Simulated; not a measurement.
Theory: DFT PBE, scalar-relativistic, plane waves, PAW. All cells share a 420 eV cutoff and Γ-centred k meshes spaced at most about 0.3 Å⁻¹ (about 0.25 or finer for metals, 2π included). No spin polarisation.

Temperature and zero-point effects are left out.

Task: Which of these relaxed structures of Al3B2N is the lowest in energy?
1.

```cif
data_structure
_symmetry_space_group_name_H-M 'P4/mmm'
_symmetry_Int_Tables_number 123
_cell_length_a 2.8951
_cell_length_b 2.8951
_cell_length_c 11.1492
_cell_angle_alpha 90.000
_cell_angle_beta 90.000
_cell_angle_gamma 90.000
_cell_volume 93.45
loop_
_atom_site_label
_atom_site_type_symbol
_atom_site_symmetry_multiplicity
_atom_site_Wyckoff_symbol
_atom_site_fract_x
_atom_site_fract_y
_atom_site_fract_z
_atom_site_occupancy
Al1 Al 2 g 0.00000 0.00000 0.75996 1
Al2 Al 1 a 0.00000 0.00000 0.00000 1
B1 B 2 e 0.00000 0.50000 0.50000 1
N1 N 1 b 0.00000 0.00000 0.50000 1
```

2.

```cif
data_structure
_symmetry_space_group_name_H-M 'R-3m:H'
_symmetry_Int_Tables_number 166
_cell_length_a 5.4565
_cell_length_b 5.4565
_cell_length_c 7.4794
_cell_angle_alpha 90.000
_cell_angle_beta 90.000
_cell_angle_gamma 120.000
_cell_volume 192.85
loop_
_atom_site_label
_atom_site_type_symbol
_atom_site_symmetry_multiplicity
_atom_site_Wyckoff_symbol
_atom_site_fract_x
_atom_site_fract_y
_atom_site_fract_z
_atom_site_occupancy
Al1 Al 9 d 0.83333 0.16667 0.16667 1
B1 B 6 c 0.33333 0.66667 0.27595 1
N1 N 3 a 0.00000 0.00000 0.00000 1
```

Result: 2. The other, cell 1, lies 0.95 eV/atom higher. Forms: cell 2 R-3m; cell 1 P4/mmm. Counting B or N atoms around Al (for each partner element, those within 1.25 times its shortest distance or 1.15 times the sum of covalent radii, where it is the nearest in units of that sum or under 1.3; a plus sign parts groups by distance over the sum of covalent radii; the shortest distance is added where it exceeds 1.18 times the sum of covalent radii; a slash parts the counts of unlike sites): cell 2 has Al 4+4; cell 1 has Al 1 from 2.9 Å/32 from 5.8 Å. Cell 2 holds B–B pairs (shortest 1.63 Å); in cell 1 the shortest B–B distance is 2.05 Å, near bonding range too. Both come from invented guesses. Even the lowest of the cells shown lies +0.18 eV/atom against the elements.

No dispersion correction is applied, so the spacing and binding between layers, chains or molecules are poorly described (P4/mmm), and this can change margins and order among such cells. Cells relaxed within their symmetry can be saddle points. Some structure types and database cells were kept out of the candidates from the start, so a known form may be missing.
